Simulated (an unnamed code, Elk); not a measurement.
**Core-level binding energy of As in elemental As**

```
CELL_PARAMETERS angstrom
1.94879 -1.12513 3.44286
0.00000 2.25027 3.44286
-1.94879 -1.12513 3.44286
ATOMIC_POSITIONS crystal
As 0.23200 0.23200 0.23200
As 0.76800 0.76800 0.76800
```

The cell is a prototype at a set volume, not relaxed; it needn't be the stable phase.

Level of theory: DFT with PBEsol, scalar-relativistic, in Elk 11.2.3 (with local patches); a Γ-centred 8×8×8 k mesh, Fermi–Dirac smearing of 0.082 eV, R·Kmax = 7, lmax = 8, sphere radii As 2.35 bohr, no spin polarisation. all-electron APW+lo with Dirac cores.

Elk's basis wasn't converged run by run.

Part or all of an electron is taken from a core state of atom 1 (As) and put into the lowest empty bands, so the cell stays neutral. The hole repeats at 3.9 Å and is shared by both spins, which makes its energy higher than that of a spin-polarised hole, most of all for deep s shells.

PAW puts the pressure of this cell at -6.33 GPa.

| hole | ground-state level below the Fermi level (eV) | ΔE per electron (eV) | level below the new Fermi level (eV) | valence charge drawn into the sphere (e) |
| --- | --- | --- | --- | --- |
| 0.50 in 2s | 1480.41 | 1493.59 | 1506.66 | ? |
| 1.00 in 2s | 1480.41 | 1506.63 | 1532.87 | 0.975 |

(1) Give the missing entry: row "0.50 in 2s", column "valence charge drawn into the sphere (e)".

(2) Which two entries should agree by Slater's transition-state argument, and do they?

(3) What does the unnamed code give on PAW files with a hole dataset, in the same cell and mesh (cutoff 420 eV, files made under PBE, valence with spin)?

(4) Replace the atom by Se (the equivalent core). How alike is the screening?

## Answers

(1) 0.482.

(2) The level at half a hole and the energy of the whole hole: 1506.66 against 1506.63 eV, a difference of 0.02 eV. The whole hole costs 26.2 eV more than the depth of the ground-state level.

(3) 3d 41.33 eV, 2p 1328.82 eV, 1s 11865.26 eV, 2s 1504.42 eV. For p, d and f shells these are weighted means of the spin–orbit lines, which lie above the line of higher j. The two programs treat the hole's spin and the core's relativity in different ways, so their absolute values needn't agree.

(4) The sphere gains 1.038 e over the ground state, against 0.975 e of valence charge with the whole hole.

Wall times with 2 atoms in the input: unnamed code (2 runs), 14 to 39 s each. They ran on one thread of Intel Xeon Platinum 8488C (Sapphire Rapids). The hosts were shared, so the times are rough. The unnamed code was a development build.
